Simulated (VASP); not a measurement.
Crystal: ZnSe.

```
Zn Se
1.0
    -0.08535    2.74707    2.74707
     2.74707   -0.08535    2.74707
     2.74707    2.74707   -0.08535
Zn Se
1 1
Direct
  0.99680 0.99680 0.99680
  0.25320 0.25320 0.25320
```

The cell was built by a generator and needn't be a form met in nature.

The cell isn't the ideal one: shear_111 strain -4.5%.

Base run:

```yaml
Program: VASP 6.6.1
Functional: PBE
Potentials_or_basis: VASP PAW PBE potentials, release 64 (Zn, Se)
Cutoff: 520 eV
k_mesh: 8 × 8 × 8
Occupations: fermi-dirac, width 0.02 eV
Spin: no spin polarisation
```

Its results: band gap on the k mesh 1.28 eV, direct; pressure 5.8 GPa; largest force 0.014 eV/Å.

Question: The run is repeated on the same cell with these changes: functional from PBE to r2SCAN; occupations from fermi-dirac, width 0.02 eV to gaussian, width 0.01 eV. What comes out?

Answer: Band gap on the k mesh 1.86 eV, direct; pressure 3.5 GPa; largest force 0.003 eV/Å.

Caveats: the PAW data sets were made with another functional, which shifts forces and pressure a little (some runs).

Wall times with 2 atoms in the input: PBE single point, 45 s; r2SCAN single point, 3.7 min. They ran on one MPI rank of Intel Xeon Platinum 8375C (Ice Lake). Launch command: `mpirun -np 1 vasp_std > vasp.out`. Each time covers all that its run computed. The hosts were shared with other jobs.
